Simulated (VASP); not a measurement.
# GaN (P6_3mc) in VASP: notebook

Runs on GaN. Level: PBEsol. Tasks: relaxation of cell and atoms.

All numbers are computed with VASP 6.6.1; they aren't measurements. Logs are shortened: lines on timing, memory, paths and dates and some standing lists are left out, and cuts for length are marked.

## Step 1: The structure

Symmetry: P6_3mc, No. 186, hexagonal system. Conventional cell: a = 3.196 Å, b = 3.196 Å, c = 5.114 Å, α = 90.00°, β = 90.00°, γ = 120.00°. Ga (site symmetry 3m) is surrounded by 4 N at 1.94 Å. N (site symmetry 3m) is surrounded by 4 Ga at 1.94 Å.

The cell was built by a generator and needn't be a form met in nature.

## Step 2: Relaxation of cell and atoms, PBEsol

File INCAR:

```
SYSTEM = GaN
PREC = Accurate
ENCUT = 600
EDIFF = 1E-6
ISMEAR = 0
SIGMA = 0.03
LREAL = .False.
LASPH = .True.
NELM = 80
ALGO = Normal
ISIF = 3
LWAVE = .False.
LCHARG = .False.
GGA = PS
IBRION = 2
NSW = 90
EDIFFG = -0.01
```

File KPOINTS:

```
Automatic mesh
0
Gamma
  12 12 5
  0 0 0
```

File POSCAR:

```
GaN
1.0
    3.1961248800      0.0000000000      0.0000000000
   -1.5980624400      2.7679253400      0.0000000000
    0.0000000000      0.0000000000      5.1140051500
Ga N
2 2
Direct
    0.3333333300      0.6666666700      0.0000000000
    0.6666666700      0.3333333300      0.5000000000
    0.3333333300      0.6666666700      0.3800000000
    0.6666666700      0.3333333300      0.8800000000
```

Potentials or basis: VASP PAW PBE potentials, release 64 (Ga_d, N).

On the command line:

```sh
$ cat potpaw_PBE.64/Ga_d/POTCAR potpaw_PBE.64/N/POTCAR > POTCAR
$ mpirun -np 1 vasp_std > vasp.out
```

OUTCAR:

```text
SYSTEM = GaN
   PREC = Accurate
   ENCUT = 600
   EDIFF = 1E-6
   ISMEAR = 0
   LREAL = .False.
   LASPH = .True.
   NELM = 80
   ISIF = 3
   GGA = PS
   IBRION = 2
   NSW = 90
   EDIFFG = -0.01

 ion  position               nearest neighbor table
   1  0.333  0.667  0.000-   3 1.94   4 1.94   4 1.94   4 1.94
   2  0.667  0.333  0.500-   4 1.94   3 1.94   3 1.94   3 1.94
   3  0.333  0.667  0.380-   1 1.94   2 1.94   2 1.94   2 1.94
   4  0.667  0.333  0.880-   2 1.94   1 1.94   1 1.94   1 1.94

  LATTYP: Found a hexagonal cell.
 ALAT       =     3.1961248800
 C/A-ratio  =     1.6000642472

  Lattice vectors:

 A1 = (   3.1961248800,   0.0000000000,   0.0000000000)
 A2 = (  -1.5980624400,   2.7679253400,   0.0000000000)
 A3 = (   0.0000000000,   0.0000000000,   5.1140051500)

Analysis of symmetry for initial positions (statically):
=====================================================================
 Subroutine PRICEL returns:
 Original cell was already a primitive cell.

 Routine SETGRP: Setting up the symmetry group for a
 hexagonal supercell.

 Subroutine GETGRP returns: Found 12 space group operations
 (whereof  6 operations were pure point group operations)
 out of a pool of 24 trial point group operations.

The static configuration has the point symmetry C_3v.
 The point group associated with its full space group is C_6v.

Analysis of symmetry for dynamics (positions and initial velocities):
=====================================================================
 Subroutine PRICEL returns:
 Original cell was already a primitive cell.

 Routine SETGRP: Setting up the symmetry group for a
 hexagonal supercell.

 Subroutine GETGRP returns: Found 12 space group operations
 (whereof  6 operations were pure point group operations)
 out of a pool of 24 trial point group operations.

The dynamic configuration has the point symmetry C_3v.
 The point group associated with its full space group is C_6v.

 Subroutine INISYM returns: Found 12 space group operations
 (whereof  6 operations are pure point group operations),
 and found     1 'primitive' translations

----------------------------------------------------------------------------------------

                                     Primitive cell

  volume of cell :      45.2417

  direct lattice vectors                    reciprocal lattice vectors
     3.196124880  0.000000000  0.000000000     0.312878889  0.180640710  0.000000000
    -1.598062440  2.767925340  0.000000000     0.000000000  0.361281421  0.000000000
     0.000000000  0.000000000  5.114005150     0.000000000  0.000000000  0.195541453

  length of vectors
     3.196124880  3.196124880  5.114005150     0.361281421  0.361281421  0.195541453

  position of ions in fractional coordinates (direct lattice)
     0.333333330  0.666666670  0.000000000
     0.666666670  0.333333330  0.500000000
     0.333333330  0.666666670  0.380000000
     0.666666670  0.333333330  0.880000000

  ion indices of the primitive-cell ions
   primitive index   ion index
                 1           1
                 2           2
                 3           3
                 4           4

----------------------------------------------------------------------------------------

 KPOINTS: Automatic mesh

Automatic generation of k-mesh.
 Grid dimensions read from file:
 generate k-points for:   12   12    5

 Generating k-lattice:

  Cartesian coordinates                     Fractional coordinates (reciprocal lattice)
     0.026073241  0.015053393  0.000000000     0.083333333  0.000000000  0.000000000
     0.000000000  0.030106785  0.000000000     0.000000000  0.083333333  0.000000000
     0.000000000  0.000000000  0.039108291     0.000000000  0.000000000  0.200000000

  Length of vectors
     0.030106785  0.030106785  0.039108291

  Shift w.r.t. Gamma in fractional coordinates (k-lattice)
     0.000000000  0.000000000  0.000000000

 Subroutine IBZKPT returns following result:
 ===========================================

 Found     57 irreducible k-points:

 Following reciprocal coordinates:
            Coordinates               Weight
  0.000000  0.000000  0.000000      1.000000
  0.083333  0.000000  0.000000      6.000000
  0.166667  0.000000  0.000000      6.000000
  0.250000  0.000000  0.000000      6.000000
  0.333333  0.000000  0.000000      6.000000
  0.416667 -0.000000  0.000000      6.000000
[... 16 lines left out ...]
  0.250000  0.000000  0.200000     12.000000
  0.333333  0.000000  0.200000     12.000000
 [... further k-points ...]
   k-points           NKPTS =     57   k-points in BZ     NKDIM =     57   number of bands    NBANDS=     22
   number of dos      NEDOS =    301   number of ions     NIONS =      4
   total plane-waves  NPLWV =  32928
   dimension x,y,z NGX =    28 NGY =   28 NGZ =   42
   dimension x,y,z NGXF=    56 NGYF=   56 NGZF=   84
   ions per type =               2   2
   NGX,Y,Z   is equivalent  to a cutoff of  14.56, 14.56, 13.65 a.u.
   NGXF,Y,Z  is equivalent  to a cutoff of  29.13, 29.13, 27.31 a.u.
 SYSTEM =  GaN
   PREC   = accura    normal or accurate (medium, high low for compatibility)
   ISTART =      0    job   : 0-new  1-cont  2-samecut
   ICHARG =      2    charge: 1-file 2-atom 10-const
   ISPIN  =      1    spin polarized calculation?
   LNONCOLLINEAR =      F non collinear calculations
   LSORBIT =      F    spin-orbit coupling
   LASPH  =      T    aspherical Exc in radial PAW
   ENCUT  =  600.0 eV  44.10 Ry    6.64 a.u.   6.38  6.38 10.21*2*pi/ulx,y,z
   NELM   =     80;   NELMIN=  2; NELMDL= -5     # of ELM steps
   EDIFF  = 0.1E-05   stopping-criterion for ELM
   LREAL  =      F    real-space projection
   EDIFFG = -.1E-01   stopping-criterion for IOM
   NSW    =     90    number of steps for IOM
   IBRION =      2    ionic relax: 0-MD 1-quasi-New 2-CG
   NFREE  =      1    steps in history (QN), initial steepest desc. (CG)
   ISIF   =      3    stress and relaxation
   ISYM   =      2    0-nonsym 1-usesym 2-fastsym
   POTIM  = 0.5000    time-step for ionic-motion
   TEBEG  =    0.0;   TEEND  =   0.0 temperature during run
   PSTRESS=    0.0 pullay stress
   NELECT =      36.0000    total number of electrons
   NUPDOWN=      -1.0000    fix difference up-down
   EMIN   =  10.00;   EMAX   =-10.00  energy-range for DOS
   EFERMI =   0.00;   METHOD = LEGACY
   ISMEAR =     0;   SIGMA  =   0.03  broadening in eV -4-tet -1-fermi 0-gaus
   EFERMI_NEDOS =   21; number of points for ismear=-14 and -15
   IALGO  =     38    algorithm
   IMIX   =      4    mixing-type and parameters
     AMIX     =   0.40;   BMIX     =  1.00
     AMIX_MAG =   1.60;   BMIX_MAG =  1.00
  volume/ion in A,a.u.               =      11.31        76.33
  Fermi-wavevector in a.u.,A,eV,Ry     =   1.517036  2.866782 31.312427  2.301398
  Thomas-Fermi vector in A             =   2.626345
   LORBIT       =      0    0 simple, 1 ext, 2 COOP (PROOUT), +10 PAW based schemes
   GGA     = PS    functional components
   LHFCALC =     F    Hartree Fock is set to
   AEXX    =    0.0000 exact exchange contribution
   IVDW    =     0    specifies the selected vdW correction
   LEPSILON=     F    determine dielectric tensor
   LRPA    =     F    only Hartree local field effects (RPA)
 conjugate gradient relaxation of ions
 non-spin polarized calculation
 Gauss-broadening in eV      SIGMA  =   0.03
  energy-cutoff  :      600.00
  volume of cell :       45.24
 maximum number of plane-waves:      1532
 NGX is ok and might be reduce to    28
   NGX = 13   NGY = 13   NGZ = 21

--------------------------------------- Ionic step        1  -------------------------------------------

 number of electron      36.0000002 magnetization

 Free energy of the ion-electron system (eV)
  ---------------------------------------------------
  ext. energy  EPLUGINS =         0.00000000
  ---------------------------------------------------
  free energy    TOTEN  =       -26.26252138 eV

  energy without entropy =      -26.26252138  energy(sigma->0) =      -26.26252138

------------------------ aborting loop because EDIFF is reached ----------------------------------------

  FORCE on cell =-STRESS in cart. coord.  units (eV):
  Direction    XX          YY          ZZ          XY          YZ          ZX
  --------------------------------------------------------------------------------------
  -------------------------------------------------------------------------------------
  Total       -0.2902105     -0.2902105      1.1400688      0.0000000      0.0000000      0.0000000
  in kB      -10.2774292    -10.2774292     40.3740538      0.0000000      0.0000000      0.0000000
  external PRESSURE =       6.6063984 kB  Pullay stress =       0.0000000 kB
[... 137 lines left out ...]
  energy  without entropy=      -26.2717773560  energy(sigma->0) =      -26.27177736

--------------------------------------- Ionic step        5  -------------------------------------------

 number of electron      35.9999997 magnetization

 Free energy of the ion-electron system (eV)
  ---------------------------------------------------
  ext. energy  EPLUGINS =         0.00000000
  ---------------------------------------------------
  free energy    TOTEN  =       -26.27188002 eV

  energy without entropy =      -26.27188002  energy(sigma->0) =      -26.27188002

 E-fermi :   5.4067     XC(G=0): -11.9394

 val. band max:        5.2585842993   @ k =   0.0000   0.0000   0.0000
 cond. band min:       7.1651097907   @ k =   0.0000   0.0000   0.0000
 fundamental gap:      1.9065254914
 Fermi energy:         5.4066952227

 k-point     1 :       0.0000    0.0000    0.0000
  band No.  band energies     occupation
      1     -10.7772      2.00000
      2      -9.8017      2.00000
      3      -8.1487      2.00000
      4      -8.1331      2.00000
      5      -8.1331      2.00000
      6      -8.0700      2.00000
[... 574 lines left out ...]
      6      -7.9254      2.00000
[... 14 lines left out ...]
     21      12.3011      0.00000
     22      13.4396      0.00000

 [... further k-points ...]

------------------------ aborting loop because EDIFF is reached ----------------------------------------

  FORCE on cell =-STRESS in cart. coord.  units (eV):
  Direction    XX          YY          ZZ          XY          YZ          ZX
  --------------------------------------------------------------------------------------
  -------------------------------------------------------------------------------------
  Total        0.0094230      0.0094230     -0.0180400      0.0000000      0.0000000      0.0000000
  in kB        0.3325872      0.3325872     -0.6367264      0.0000000      0.0000000      0.0000000
  external PRESSURE =       0.0094827 kB  Pullay stress =       0.0000000 kB
[... 19 lines left out ...]
  FREE ENERGIE OF THE ION-ELECTRON SYSTEM (eV)
  ---------------------------------------------------
  free  energy   TOTEN  =       -26.2718800247 eV

  energy  without entropy=      -26.2718800247  energy(sigma->0) =      -26.27188002

 reached required accuracy - stopping structural energy minimisation
```

It took 2 min on 1 thread of AMD EPYC 9R45 (Zen 5), shared host; peak memory 0.19 GiB.

What came out:

```
Free energy                            : -26.2719 eV
Relaxed volume                         : 11.35 Å³/atom
Relaxed cell                           : a = 3.180 Å, b = 3.180 Å, c = 5.183 Å, α = 90.00°, β = 90.00°, γ = 120.00°
Space group after relaxing (to 0.05 Å) : P6_3mc (No. 186)
Energy gained by relaxing              : 2.3 meV/atom
Ionic steps                            : 5
Pressure after relaxing                : 0.0 GPa
Largest force after relaxing           : 0.004 eV/Å
Band gap on the k mesh                 : 1.91 eV, direct
```

Forces on the atoms (eV/Å):
```
Ga   0.000  0.000  0.004
Ga   0.000  0.000  0.004
N    0.000  0.000 -0.004
N    0.000  0.000 -0.004
```

Step by step:
| step | energy change (eV) | largest force (eV/Å) | pressure (GPa) | volume (Å³) |
| --- | --- | --- | --- | --- |
| 1 | 0.0000 | 0.0146 | 0.66 | 45.24 |
| 2 | -0.0064 | 0.1675 | -0.53 | 45.54 |
| 3 | -0.0069 | 0.1392 | -0.30 | 45.48 |
| 4 | -0.0093 | 0.0319 | 0.02 | 45.41 |
| 5 | -0.0094 | 0.0038 | 0.00 | 45.39 |

Final structure:
```
CELL_PARAMETERS angstrom
3.18006 0.00000 0.00000
-1.59003 2.75401 0.00000
0.00000 0.00000 5.18315
ATOMIC_POSITIONS crystal
Ga 0.33333 0.66667 0.00169
Ga 0.66667 0.33333 0.50169
N 0.33333 0.66667 0.37831
N 0.66667 0.33333 0.87831
```

Caveat: the PAW data sets were made with another functional, which shifts forces and pressure a little. A hybrid or GW would open this gap; PBEsol tends to underestimate it.

## Step 3: Relaxation of cell and atoms, PBEsol

This run uses another cell than the first one, of 11.35 Å³/atom, 1.003 times its volume.

INCAR, as its differences from that of step 2:

```diff
@@ -3,3 +3,3 @@
 ENCUT = 600
-EDIFF = 1E-6
+EDIFF = 1E-7
 ISMEAR = 0
@@ -16,2 +16,2 @@
 NSW = 90
-EDIFFG = -0.01
+EDIFFG = -0.005
```

KPOINTS is that of step 2.

File POSCAR:

```
GaN                                     
1.0
    3.1800605976      0.0000000000      0.0000000000
   -1.5900302988      2.7540132633      0.0000000000
    0.0000000000      0.0000000000      5.1831461372
  Ga              N             
     2     2
Direct
     0.3333333300000021    0.6666666699999979    0.0016934345655103
     0.6666666699999979    0.3333333300000021    0.5016934345655103
     0.3333333300000021    0.6666666699999979    0.3783065654344923
     0.6666666699999979    0.3333333300000021    0.8783065654344923
```

Potentials or basis: VASP PAW PBE potentials, release 64 (Ga_d, N).

On the command line:

```sh
$ cat potpaw_PBE.64/Ga_d/POTCAR potpaw_PBE.64/N/POTCAR > POTCAR
$ mpirun -np 1 vasp_std > vasp.out
```

Wall time 50 s (1 thread of AMD EPYC 9R45 (Zen 5), shared host); peak memory 0.18 GiB.

Results (log left out):

```yaml
Free_energy: -26.2721 eV
Pressure_after_relaxing: 0.0 GPa
Largest_force_after_relaxing: 0.004 eV/Å
Band_gap_on_the_k_mesh: 1.91 eV, direct
```

Forces on the atoms (eV/Å):
```
Ga   0.000  0.000  0.004
Ga   0.000  0.000  0.004
N    0.000  0.000 -0.004
N    0.000  0.000 -0.004
```

Stress tensor (GPa, compression positive):
```
 0.04  0.00  0.00
 0.00  0.04  0.00
 0.00  0.00 -0.06
```

Final structure:
```cif
data_structure
_symmetry_space_group_name_H-M 'P 1'
_symmetry_Int_Tables_number 1
_cell_length_a 3.1801
_cell_length_b 3.1801
_cell_length_c 5.1831
_cell_angle_alpha 90.000
_cell_angle_beta 90.000
_cell_angle_gamma 120.000
_cell_volume 45.39
loop_
_atom_site_label
_atom_site_type_symbol
_atom_site_fract_x
_atom_site_fract_y
_atom_site_fract_z
_atom_site_occupancy
Ga1 Ga 0.33333 0.66667 0.00169 1
Ga2 Ga 0.66667 0.33333 0.50169 1
N1 N 0.33333 0.66667 0.37831 1
N2 N 0.66667 0.33333 0.87831 1
```

Levels at points of the mesh, in eV from the valence-band top:
```tsv
k point	band 16	band 17	band 18	band 19	band 20	band 21
(0.00, 0.00, 0.00)	-0.05	0.00	0.00	1.91	4.23	9.12
(0.50, 0.00, 0.00)	-2.79	-2.26	-1.02	4.95	5.53	5.95
```

Caveat: the relaxation stopped at its first step, so nothing moved; the PAW data sets were made with another functional, which shifts forces and pressure a little.
